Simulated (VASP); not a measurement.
# In: free atom by spin multiplicity

In, atom in box, 1 atom in the cell. PBE, fixed spin multiplicity; PAW potentials In_d (PBE set).

Vacuum (Å): 15.

## Input

INCAR.step1:
```
ALGO = All
EDIFF = 1E-5
ENCUT = 700
GGA = PE
ISMEAR = 0
ISPIN = 2
ISYM = 0
LASPH = T
LCHARG = F
LMAXMIX = 4
LORBIT = 11
LREAL = F
LWAVE = F
MAGMOM = 1
NBANDS = 16
NELM = 70
NUPDOWN = 1
PREC = Accurate
SIGMA = 0.002
```

INCAR.step2, as INCAR.step1 but for:
```
- MAGMOM = 1
- NUPDOWN = 1
+ MAGMOM = 3
+ NUPDOWN = 3
```

INCAR.step3 changes the same tags again: MAGMOM = 5; NUPDOWN = 5.

KPOINTS:
```
k-points
0
Gamma
  1 1 1
```

POSCAR:
```
In
1.0
   15.0000000000      0.0000000000      0.0000000000
    0.0000000000     15.3000000000      0.0000000000
    0.0000000000      0.0000000000     15.6000000000
In
1
Direct
    0.5000000000      0.5000000000      0.5000000000
```

Commands (each step's output is kept before the next begins):
```
cat potpaw_PBE.64/In_d/POTCAR > POTCAR
cp INCAR.step1 INCAR
mpirun -np 4 vasp_gam > vasp.out
rm WAVECAR CHG
cp INCAR.step2 INCAR
mpirun -np 4 vasp_gam > vasp.out
rm WAVECAR CHG
cp INCAR.step3 INCAR
mpirun -np 4 vasp_gam > vasp.out
```

## Result

- Unpaired electrons plus one, at the lowest energy: 2
- Energy of the lowest multiplicity (eV, against VASP's reference atom): -0.25

Energy by multiplicity:

| Unpaired electrons plus one | Energy (eV) | Whole occupations |
|---|---|---|
| 2 | 0.000 | yes |
| 4 | 4.685 | no |
| 6 | 22.475 | yes |

Limits: A fixed number of unpaired electrons doesn't make a pure spin state.

VASP 6.6.1 took 1069 s on 4 cores (Intel Xeon 6975P-C (Granite Rapids)), a shared host.
